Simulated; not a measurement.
All cells: G0W0@PBE, full frequency by contour deformation, all-electron datasets in plane waves (scalar-relativistic, Gaussian nuclei); response cutoff 200 eV, empty bands to 200 eV, primitive cells on a 4×4×4 mesh, no spin-orbit coupling. Band edges are those of the mesh. The mesh is coarse, the sums aren't at the basis limit and many cells are compressed or hypothetical, so the values aren't those of the ambient crystals.

Question: Which cell has the renormalisation factor Z of the valence edge equal to 0.76?
A.
```cif
data_structure
_symmetry_space_group_name_H-M 'P 1'
_symmetry_Int_Tables_number 1
_cell_length_a 2.8727
_cell_length_b 2.8727
_cell_length_c 2.8727
_cell_angle_alpha 60.000
_cell_angle_beta 60.000
_cell_angle_gamma 60.000
_cell_volume 16.76
loop_
_atom_site_label
_atom_site_type_symbol
_atom_site_fract_x
_atom_site_fract_y
_atom_site_fract_z
_atom_site_occupancy
Mg1 Mg 0.00000 0.00000 0.00000 1
O1 O 0.50000 0.50000 0.50000 1
```
B.
```
Bi F
1.0
     0.00000    2.93000    2.93000
     2.93000    0.00000    2.93000
     2.93000    2.93000    0.00000
Bi F
1 3
Cartesian
  0.0000 0.0000 0.0000
  1.4650 1.4650 1.4650
  2.9300 2.9300 2.9300
  4.3950 4.3950 4.3950
```
C.
```xyz
2
Lattice="3.8000 0.0000 0.0000 0.0000 3.8000 0.0000 0.0000 0.0000 3.8000" Properties=species:S:1:pos:R:3 pbc="T T T"
Tl    0.0000    0.0000    0.0000
Cl    1.9000    1.9000    1.9000
```

Answer: C. The others: MgO 0.80, BiF3 0.70.

Model cells at fixed atoms, which needn't be the relaxed known crystals.
